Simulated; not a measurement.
Charge transition levels of F started on a P site in zincblende AlP

Supercell of 64 atoms (a = 10.940 Å, b = 10.940 Å, c = 10.940 Å, α = 90.00°, β = 90.00°, γ = 90.00°), the single k point (¼, ¼, ¼) without its symmetry partners, the program with PAW and plane waves, without spin–orbit coupling. Each charge state was relaxed with PBEsol; other functionals are single points on PBEsol atoms; where several starts ran, each row takes the lowest. The valence top and gap of the host come from its small cell on a dense mesh, with the band extrema sought between the mesh points, lined up by the mean potential. Energies hold the monopole and alignment terms (assumed dielectric constant 9.8) and put the Fermi level at the host's valence top.

PBEsol (host gap 1.45 eV):

```tsv
charge	energy less that of q = +2 (eV)	moment (μB)	nearest atoms to the placed atom or the middle of the vacant sites (Å)
+2	0.000	0 (no spin)	Al 1.91, Al 1.92, P 3.35, P 3.35
+1	0.740	1.0	Al 1.88, Al 1.91, Al 3.22, Al 3.22
0	1.324	0 (no spin)	Al 1.86, Al 1.88, Al 3.06, Al 3.06
−1*	3.246	1.0	Al 1.87, Al 1.88, Al 3.05, Al 3.05
```

Problem. Where do the PBEsol transition levels lie? A level (q/q′) is [E(q′) − E(q)]/(q − q′).

Solution. Among the charges computed, from the valence top: (+2/0) at 0.66 eV; (0/−1) at 1.92 eV (with a starred state), above the gap. The state +1 is never the lowest among those computed.

HSE06 (host gap 2.28 eV):

```
charge  energy less that of q = +2 (eV)  moment (μB)  nearest atoms to the placed atom or the middle of the vacant sites (Å)
    +2                            0.000  0 (no spin)                                        Al 1.91, Al 1.92, P 3.35, P 3.35
    +1                            1.312          1.0                                      Al 1.88, Al 1.91, Al 3.22, Al 3.22
     0                            2.428  0 (no spin)                                      Al 1.86, Al 1.88, Al 3.06, Al 3.06
```

Problem. Where do the HSE06 transition levels lie? A level (q/q′) is [E(q′) − E(q)]/(q − q′).

Solution. Among the charges computed, from the valence top: (+2/0) at 1.21 eV. The state +1 is never the lowest among those computed.

Problem. By HSE06 the formation energies against the elements at the valence top are -3.15 eV (q = +2), -1.83 eV (q = +1), -0.72 eV (q = 0). Which of these states is stable with the Fermi level 1.14 eV above the valence top?

Solution. E(q) + q·E_F gives -0.87 eV (q = +2), -0.69 eV (q = +1), -0.72 eV (q = 0), so q = +2 (charges beyond the list could lie lower).

* the charge sits partly or wholly in a band of the host, so this cell can't place a level with this state, and a match or miss with it says little.

A level within a few tenths of an eV of an edge may be shallow, or near the edge only because that functional's gap is too small. A cell of this size at one k point can't place a shallow carrier.

Each state relaxed from few starts and may have missed a lower structure; the structure can change with the charge, also beyond the atoms listed.

By PBEsol the host's top filled band at this k point lies 0.15 eV below the valence top and its lowest empty band 0.48 eV above the conduction edge. A charge in those bands shifts the levels by as much, and the point-charge term doesn't apply to it.

A level outside the gap means that one of its two charge states isn't stable for a Fermi level in the gap, in this cell.

Fluorine on the P site acts as a deep double donor with negative-U ordering: both functionals put (+2/0) near mid-gap, at 0.66 eV in PBEsol and 1.21 eV in HSE06, and skip +1. The upward shift largely follows the wider gap, probably through a lower valence top in the hybrid.

Fluorine needs only one electron to close its shell, whereas phosphorus takes three, so two electrons remain for the surrounding Al orbitals. The two short Al–F distances hardly change with charge, while the next Al atoms draw in from 3.22 Å at +1 to 3.06 Å in the neutral state. This suggests that the electrons enter a bonding combination of Al dangling orbitals away from fluorine, and that the relaxation gained by pairing them outweighs their repulsion.

The negative formation energies don't imply spontaneous fluorine uptake, since they are referred to the elements, and competition from the very stable aluminium fluoride would lower the accessible fluorine chemical potential considerably.

Run times: 19 timed runs behind this needed 0.7 s to 16 min of wall time each (median 21 s), on 7 to 8 threads of Arm Neoverse V2 (where recorded), plus one NVIDIA GB200 or GB300 GPU for 9 of the runs. Of these: PBEsol single point (6 runs), 0.7 to 21 s each on 7 to 8 threads, plus one NVIDIA GB300 GPU for 3 of the runs; PBEsol relaxation (3 runs, 64 atoms), 8.6 to 97 s each on 7 to 8 threads, plus one NVIDIA GB200 GPU for one of the runs; HSE06 single point (9 runs), 4.6 s to 16 min each on 7 to 8 threads, plus one NVIDIA GB200 or GB300 GPU for 4 of the runs. Launch command of the longest: `dft run in.yaml --threads 8 --pin off --max-ram 118750MiB --runs-dir r --events-out ev --progress --plain --backend cuda --devices 0,`. This isn't a like-for-like benchmark. Some machines were shared, and the program was a development build.
